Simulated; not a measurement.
An input:

```yaml
crystal:
  lattice:
    - [2.603112909, 0.0, 0.0]
    - [-1.3015564545, 2.2543619081, 0.0]
    - [0.0, 0.0, 4.2790038577]
  atoms:
    - { symbol: Ni, position: [0.3333333333, 0.6666666667, 0.25] }
    - { symbol: Ni, position: [0.6666666667, 0.3333333333, 0.75] }
hamiltonian:
  xc: rpbe
  pseudopotentials:
    kind: paw
    paw:
      Ni: "pseudopotentials/Ni.paw"
basis:
  ecutwfc: 420
  fft_grid_basis: typed
kpoints:
  mp_grid: { grid: [16, 16, 9], shift: [0, 0, 0] }
magnetization:
  spin_polarized: false
scf:
  occupations: { method: fermi_dirac, width: 0.1 }
  lower_state_search: "off"
output:
  stress: true
```

and its output:

```
Engine: dft, aarch64-unknown-linux-gnu
Pseudopotentials: kind: paw
Pseudopotential: Ni, paw, valence charge 18, recommended cutoff 420 eV (normal) 
Functional definition: RPBE
  parameter kappa = 0.804
  parameter beta = 0.06672455060314922
  exchange = rpbe_x(kappa = kappa, mu = beta*pi^2/3)
  correlation = pbe_c(beta = beta)
Crystal: 2 atoms, lattice volume = 25.111 Å³
Basis set: ecut = 420 eV, 525 PW (Γ)
Bands: 22, of which v1, the nominal top of the filled ones, is band 18 counted from 1 (17 counted from 0)
Symmetry: 24 space group operations
Space group: P63/mmc (ITA 194), of the structure as read, at distance tolerance 2.9e-5 Å
k-points: 150 of 2304
Non-local potential: Ni, projectors of the file, l = 0: 3, l = 1: 2, l = 2: 3, l = 3: 1
PAW form: soft (Blöchl's): semilocal exchange-correlation on the pseudo side does not see the compensation charge
PAW frozen core: Ni, regenerated for the run's functional, and the local potential with it (the file was generated under x = pbe(κ = 0.804, μ = 0.2195149727645171), c = pbe(β = 0.06672455060314922))
PAW one-centre angular grid: Ni, 590 points (default); XC on 64 Gauss nodes
Initial density: superposition of atomic densities (neutral atoms: chi_scale 0, normalization atom), corrected by the library's trained network
Initial wavefunctions: pseudopotential atomic-orbital guess
Functional: x = rpbe, c = pbe(β = 0.06672455060314922)
SCF iter   1: F=—  HF=-11689.262757 eV  |F-HF|=—  |Δ(HF+E_count)|=         —  Δρ=8.21e-3  dr2=7.50e-3  ethr=1.77e-3  ⟨swp⟩=4.3  Hψ=11958  notcnv=0
SCF iter   2: F=—  HF=-11689.261949 eV  |F-HF|=—  |Δ(HF+E_count)|=   8.09e-4  Δρ=2.77e-3  dr2=8.29e-4  ethr=2.08e-5  ⟨swp⟩=2.1  Hψ=7211  notcnv=0
SCF iter   3: F=—  HF=-11689.262072 eV  |F-HF|=—  |Δ(HF+E_count)|=   1.23e-4  Δρ=5.91e-4  dr2=2.79e-5  ethr=2.30e-6  ⟨swp⟩=2.3  Hψ=4894  notcnv=0
SCF iter   4: F=—  HF=-11689.262098 eV  |F-HF|=—  |Δ(HF+E_count)|=   2.62e-5  Δρ=2.72e-4  dr2=3.53e-6  ethr=7.74e-8  ⟨swp⟩=2.2  Hψ=4364  notcnv=0
SCF iter   5: F=—  HF=-11689.262097 eV  |F-HF|=—  |Δ(HF+E_count)|=   9.44e-7  Δρ=3.09e-5  dr2=1.16e-7  ethr=9.80e-9  ⟨swp⟩=1.1  Hψ=3374  notcnv=0
SCF iter   6: F=-11689.262097 eV  HF=-11689.262097 eV  |F-HF|=5.66e-9  |Δ(HF+E_count)|=   1.01e-7  Δρ=5.94e-6  dr2=3.51e-9  ethr=2.78e-10  ⟨swp⟩=4.7  Hψ=12901  notcnv=0
SCF 1 converged in 6 iterations: F = -11689.262097 eV  dr2 = 3.51e-9
SCF converged after 6 iterations
Free energy (F): -11689.262097 eV
Harris-Foulkes:  -11689.262097 eV  (|F-HF|=5.66e-9)
Internal energy: -11689.052709 eV  (E = F + TS)
E sigma→0 (E₀):  -11689.157403 eV
Entropy (-TS):   -0.209388 eV (-104.694 meV/atom)
Fermi energy:    15.119937 eV
--- Per-component energies (eV) ---
  E_band       = -661.739431
  E_kinetic    = 559.497305
  E_local      = -7347.033738  (includes V_loc(G=0)·N_el)
  E_nonlocal   = 1275.885905
  E_hartree    = 3061.102006
  E_xc         = -166.776383
  E_vxc        = -214.545126  (∫ρ·V_xc dr)
  E_paw        = -3274.131389  (= ΣΔE_a)
  E_vpaw       = -1057.742534  (= ΣTr[D̂ρ^β])
  E_aug_tail   = 0.000924  (compensation charges beyond the density's cutoff)
  E_ewald      = -5797.508648
  E_core_change = -0.088691  (= ΣΔE_core)
  E_smearing   = -0.209388  (= −TS)
  E_closure    = -0.000000  (closes the sum)
  Σ components = -11689.262097   (vs F -11689.262097, Δ=0.00e0)
--- Stress (GPa, compression-positive) ---
      -15.342659      -0.000000      -0.000000
        0.000000     -15.342659      -0.000000
       -0.000000      -0.000000     -15.436327
  P = ⅓ Tr σ = -15.3739 GPa (-153.739 kbar)
```

Run time: the RPBE equation of state behind this (2 atoms in its input) took 1.5 s of wall time on 2 threads of Arm Neoverse V2. The host was shared, and the program was a development build.
